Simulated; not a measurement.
Ga5As3N2: competing structures

Level of theory: DFT PBE, scalar-relativistic, plane waves, PAW. All cells share a 420 eV cutoff and Γ-centred k meshes spaced at most about 0.3 Å⁻¹ (about 0.25 or finer for metals, 2π included). No spin polarisation.

Energies over the elements count from the elements' standard structures at the same level (N₂ as a molecule), with no fitted energy shifts.

Temperature and zero-point effects are left out. Larger cells and other orderings weren't all tried, so the list isn't exhaustive. Weakly bound directions are ill-defined at this level, which has no dispersion term (I4/mmm), and this can change margins and order among such cells. The zero gap of I-4m2 may come from the functional, which often closes small gaps. The reference form of As is held partly by dispersion forces, which this level lacks.

Invented guesses were relaxed alike, and ends that match in structure were merged. ΔE counts from the first row. Coordination counts As or N atoms around Ga (for each partner element, those within 1.25 times its shortest distance or 1.15 times the sum of covalent radii, where it is the nearest in units of that sum or under 1.3; a plus sign parts groups by distance over the sum of covalent radii; a slash parts the counts of unlike sites). The ends were matched against large subsets of the Crystallography Open Database and the Materials Project, so a missing match doesn't prove that a structure is unreported.

```json
{"#": "1", "reached from": "As and N ordered on zinc blende sites", "type and space group": "I-4m2 (No. 119)", "atoms": "10", "Å³/atom": "18.1", "coordination": "Ga 4", "ΔE (meV/atom)": "0", "gap on mesh (eV)": "0.00", "in databases": "no match"}
{"#": "2", "reached from": "As and N ordered on rock salt sites", "type and space group": "C2/m (No. 12)", "atoms": "10", "Å³/atom": "17.5", "coordination": "Ga 3/2+2/4+1", "ΔE (meV/atom)": "263", "gap on mesh (eV)": "0.00", "in databases": "no match"}
{"#": "3", "reached from": "As and N ordered on rock salt sites", "type and space group": "I4/mmm (No. 139)", "atoms": "10", "Å³/atom": "16.8", "coordination": "Ga 2/5/6", "ΔE (meV/atom)": "430", "gap on mesh (eV)": "0.00", "in databases": "no match"}
```

The lowest: Space group I-4m2 (No. 119), tetragonal, a = 3.753 Å, c = 25.750 Å. Ga on a site of symmetry 2mm has 4 As at 2.41–2.42 Å; around Ga on a second site of symmetry 2mm lie 2 N at 2.12 Å and 2 As at 2.42 Å; Ga on a site of symmetry -4m2 has 4 N at 2.07 Å; around As on a site of symmetry 2mm lie 4 Ga at 2.41–2.42 Å; N has 4 Ga at 2.07–2.12 Å; 1 more site not described. Its energy over the elements is −0.14 eV/atom. A negative formation energy is needed for stability but isn't enough: competing phases decide. An observed structure of this formula, if there is one, may be missing.

```cif
data_structure
_symmetry_space_group_name_H-M 'P 1'
_symmetry_Int_Tables_number 1
_cell_length_a 13.1458
_cell_length_b 13.1458
_cell_length_c 13.1458
_cell_angle_alpha 163.585
_cell_angle_beta 163.585
_cell_angle_gamma 23.294
_cell_volume 181.37
loop_
_atom_site_label
_atom_site_type_symbol
_atom_site_fract_x
_atom_site_fract_y
_atom_site_fract_z
_atom_site_occupancy
Ga1 Ga 0.80929 0.80929 0.00000 1
Ga2 Ga 0.42743 0.42743 0.00000 1
Ga3 Ga 0.00000 0.00000 0.00000 1
Ga4 Ga 0.57257 0.57257 0.00000 1
Ga5 Ga 0.19071 0.19071 0.00000 1
As1 As 0.36804 0.86804 0.50000 1
As2 As 0.13196 0.63196 0.50000 1
As3 As 0.75000 0.25000 0.50000 1
N1 N 0.96569 0.46569 0.50000 1
N2 N 0.53431 0.03431 0.50000 1
```

The second: Space group C2/m (No. 12), monoclinic, a = 9.503 Å, b = 5.071 Å, c = 8.565 Å, β = 122.0°. Ga on a site of symmetry 2/m is surrounded by 2 As at 2.54 Å and 2 As at 2.91 Å; around Ga on a site of symmetry m lie 2 N at 1.98–2.04 Å, 2 As at 2.63 Å, 1 Ga at 2.95 Å and 1 As at 3.19 Å; As on a site of symmetry m is surrounded by 4 Ga at 2.53–2.70 Å, 1 As at 2.70 Å and 1 Ga at 2.91 Å; N has 3 Ga at 1.89–2.04 Å; 2 more sites not described. Counting As or N atoms around Ga, the first has Ga 4 and the second has Ga 3/2+2/4+1. Cells relaxed within their symmetry can be saddle points. Some types were kept out of the candidates beforehand, so the set may lack a known form.
